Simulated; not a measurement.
**K2SrH4 in 8 trial structures**

K2SrH4 was placed in 8 structures, borrowed from other compounds or built from prototypes, and relaxed with PBEsol and then r2SCAN+rVV10, symmetry kept. Energies are static, from a final single point; gaps are the least over its mesh and special points. No spin polarisation and no zero-point or thermal terms; whether a cell exists isn't addressed.

```
                 start  ends in  volume (Å³/atom)  energy, r2SCAN+rVV10 (meV/atom)  gap, r2SCAN+rVV10 (eV)    shaken (PBEsol)
 Li2WS4 type (No. 121)    I-42m             18.06                              110                    2.31  returns (7 atoms)
Cu2HgI4 type (No. 121)    I-42m             32.20                              176                    3.75      falls 170 meV
 Al2ZnS4 type (No. 82)      I-4             32.65                              173                    3.49  returns (7 atoms)
K2PdCl4 type (No. 123)   P4/mmm             27.04                              300                    1.53      falls 219 meV
 K2MgH4 type (No. 139)   I4/mmm             22.36                                0                    3.30        falls 4 meV
 Li2VF4 type (No. 139)   I4/mmm             22.91                               32                    3.45  returns (7 atoms)
Cu2HgI4 type (No. 111)    P-42m             26.66                              123                    2.75       falls 65 meV
 Cu2WS4 type (No. 111)   P4/mmm             21.09                               71                    2.06  returns (7 atoms)
```
Energies count from the lowest cell; the last column tells what a randomly displaced small cell does when relaxed without symmetry, which tests only the distortions that fit it.

Of the symmetric cells the lowest is the one started from K2MgH4 type (No. 139), which ends in I4/mmm (No. 139), 32 meV an atom below the next (Li2VF4 type (No. 139)). With PBEsol alone and the shaken cells counted, the lowest of the cells computed is the shaken one from Cu2HgI4 type (No. 121) (Imm2), about 26 meV an atom below the lowest symmetric cell, that from K2MgH4 type (No. 139). Other structures, not tried here, could lie lower.

The cells shaken are PBEsol's, whose volumes can differ from those tabled by ten per cent. The falls are PBEsol's, in meV an atom on the shaken cell's own mesh; a cell that falls isn't a minimum, and its place in the table may change once it distorts.

The cells in order of energy (the first three):
- K2MgH4 type (No. 139): I4/mmm, 22.36 Å³ an atom. K has 1 H at 2.60 Å; Sr has 6 H at 2.33–2.44 Å; H has 2 Sr at 2.33 Å; H has 1 Sr at 2.44 Å and 1 K at 2.60 Å.
- Li2VF4 type (No. 139): I4/mmm, 22.91 Å³ an atom. K is surrounded by 6 H at 2.65–3.01 Å; Sr is surrounded by 6 H at 2.42–2.58 Å; H is surrounded by 1 Sr at 2.42 Å and 4 K at 2.65 Å; H is surrounded by 2 Sr at 2.58 Å and 2 K at 3.01 Å.
- Cu2WS4 type (No. 111): P4/mmm, 21.09 Å³ an atom. Around K lie 8 H at 2.92 Å; around Sr lie 8 H at 2.53 Å; around H lie 2 Sr at 2.53 Å and 4 K at 2.92 Å.

The lowest symmetric cell:
```
K Sr H
1.0
    -2.33340    2.33340    7.18738
     2.33340   -2.33340    7.18738
     2.33340    2.33340   -7.18738
K Sr H
2 1 4
Direct
  0.64978 0.64978 0.00000
  0.35022 0.35022 0.00000
  0.00000 0.00000 0.00000
  0.00000 0.50000 0.50000
  0.50000 0.00000 0.50000
  0.83056 0.83056 0.00000
  0.16944 0.16944 0.00000
```

The runs are scalar-relativistic, without spin-orbit coupling.

For some runs the program warns that the potential is rough where the density is thin, which bears on the empty states there.

Wall times with 7 atoms in the input: r2SCAN+rVV10 single point (8 runs), 8.9 to 31 s each; r2SCAN+rVV10 relaxation (8 runs), 21 s to 1.8 min each; PBEsol relaxation (16 runs), 11 s to 2.2 min each. They ran on 4 threads of Arm Neoverse V1 or Arm Neoverse V2. Launch command: `dft run input.yaml --threads 4 --pin off --max-ram 4608MiB --backend cpu --events-out ev --progress --plain --runs-dir out`. This isn't a like-for-like benchmark. The hosts were shared, and the program was a development build.
